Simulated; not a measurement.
## ThOs2, relaxation

The command:

```bash
dft run input.yaml --threads 2 --pin off --max-ram 3584MiB --backend cpu --events-out ev --progress --plain --runs-dir out
```

Input:

```yaml
crystal:
  lattice:
    - [0.0, 3.990362, 3.990362]
    - [3.990362, 0.0, 3.990362]
    - [3.990362, 3.990362, 0.0]
  atoms:
    - { symbol: Th, position: [0.0, 0.0, 0.0] }
    - { symbol: Th, position: [0.25, 0.25, 0.25] }
    - { symbol: Os, position: [0.625, 0.625, 0.625] }
    - { symbol: Os, position: [0.125, 0.625, 0.625] }
    - { symbol: Os, position: [0.625, 0.625, 0.125] }
    - { symbol: Os, position: [0.625, 0.125, 0.625] }
  symmetry: { tolerance: 0.0003 }
kpoints:
  mp_grid: { grid: [6, 6, 6], shift: [0, 0, 0] }
magnetization:
  noncollinear: true
  spin_orbit: true
scf:
  occupations: { method: methfessel_paxton, width: 0.0648 }
  lower_state_search: "off"
hamiltonian:
  pseudopotentials: { kind: paw_fr }
  xc: r2scan
basis:
  ecutwfc: 500
  fft_grid_basis: typed
relax:
  max_steps: 60
  cell: { p_target: 0.0 }
  f_tol: 0.03
output:
  forces: true
  stress: true
  eigenvalues: true
  bader: true
  populations: true
  elf: true
  write_potential: true
  volumetric_format: npy
  dos:
    e_range: [-12, 8]
    de: 0.05
    projected: { site_lists: { Os: [Os], Th: [Th] } }
    method: { smearing: { sigma: 0.1, scheme: gaussian } }
  write_density: true
checkpoint:
  read: saved_state
```

Origin of the cell: a known structure type with other elements, at an estimated volume, so it need not be a known compound.

The saved state is a converged single point of the same cell.

Steps («new basis» is an SCF on plane waves selected anew at the same cell):

| step | ΔF (meV/atom) | max force component (eV/Å) | P (GPa) | volume (Å³) | SCF iterations | step was |
| --- | --- | --- | --- | --- | --- | --- |
| 1 | 0.0 | 0.000 | -18.78 | 127.08 | 6 | accepted |
| 2 | -115.3 | 0.000 | 10.41 | 109.38 | 8 | accepted |
| 3 | -138.9 | 0.000 | -1.74 | 115.10 | 6 | accepted |
| 4 | -139.8 | 0.000 | -0.12 | 114.24 | 5 | accepted |
| 5 | -139.8 | 0.000 | 0.00 | 114.18 | 5 | accepted |
| 6 | -138.8 | 0.000 | -0.04 | 114.18 | 7 | new basis |

Step 1, with forces in eV/Å:

```xyz
6
Lattice="0.000 3.990 3.990 3.990 0.000 3.990 3.990 3.990 0.000" Properties=species:S:1:pos:R:3:forces:R:3 pbc="T T T" step=1
Th    0.000    0.000    0.000    0.000    0.000    0.000
Th    1.995    1.995    1.995    0.000    0.000    0.000
Os    4.988    4.988    4.988    0.000    0.000    0.000
Os    4.988    2.993    2.993    0.000    0.000    0.000
Os    2.993    2.993    4.988    0.000    0.000    0.000
Os    2.993    4.988    2.993    0.000    0.000    0.000
```

Step 2, with forces in eV/Å:

```xyz
6
Lattice="0.000 3.796 3.796 3.796 0.000 3.796 3.796 3.796 0.000" Properties=species:S:1:pos:R:3:forces:R:3 pbc="T T T" step=2
Th    0.000    0.000    0.000    0.000    0.000    0.000
Th    1.898    1.898    1.898    0.000    0.000    0.000
Os    4.745    4.745    4.745    0.000    0.000    0.000
Os    4.745    2.847    2.847    0.000    0.000    0.000
Os    2.847    2.847    4.745    0.000    0.000    0.000
Os    2.847    4.745    2.847    0.000    0.000    0.000
```

Step 3, with forces in eV/Å:

```xyz
6
Lattice="0.000 3.861 3.861 3.861 0.000 3.861 3.861 3.861 0.000" Properties=species:S:1:pos:R:3:forces:R:3 pbc="T T T" step=3
Th    0.000    0.000    0.000    0.000    0.000    0.000
Th    1.930    1.930    1.930    0.000    0.000    0.000
Os    4.826    4.826    4.826    0.000    0.000    0.000
Os    4.826    2.896    2.896    0.000    0.000    0.000
Os    2.896    2.896    4.826    0.000    0.000    0.000
Os    2.896    4.826    2.896    0.000    0.000    0.000
```

Step 4, with forces in eV/Å:

```xyz
6
Lattice="0.000 3.851 3.851 3.851 0.000 3.851 3.851 3.851 0.000" Properties=species:S:1:pos:R:3:forces:R:3 pbc="T T T" step=4
Th    0.000    0.000    0.000    0.000    0.000    0.000
Th    1.926    1.926    1.926    0.000    0.000    0.000
Os    4.814    4.814    4.814    0.000    0.000    0.000
Os    4.814    2.888    2.888    0.000    0.000    0.000
Os    2.888    2.888    4.814    0.000    0.000    0.000
Os    2.888    4.814    2.888    0.000    0.000    0.000
```

Step 6, with forces in eV/Å:

```xyz
6
Lattice="0.000 3.851 3.851 3.851 0.000 3.851 3.851 3.851 0.000" Properties=species:S:1:pos:R:3:forces:R:3 pbc="T T T" step=6
Th    0.000    0.000    0.000    0.000    0.000    0.000
Th    1.925    1.925    1.925    0.000    0.000    0.000
Os    4.813    4.813    4.813    0.000    0.000    0.000
Os    4.813    2.888    2.888    0.000    0.000    0.000
Os    2.888    2.888    4.813    0.000    0.000    0.000
Os    2.888    4.813    2.888    0.000    0.000    0.000
```

```
Free energy lowered by                                                                 : 138.8 meV/atom
Volume change                                                                          : -10.15 %
Final pressure                                                                         : -0.04 GPa
Relaxation steps listed                                                                : 6
Formation energy (elements under the same functional, gases as molecules, uncorrected) : -0.287 eV/atom
```

Caveats: no moments, though an odd count or open d shells may carry them; the relaxation held the start's symmetry, so the end may be a saddle point.

The run took 6.2 min on 2 threads of Arm Neoverse V1, on a shared host, peak memory 1.5 GiB, from a saved density.
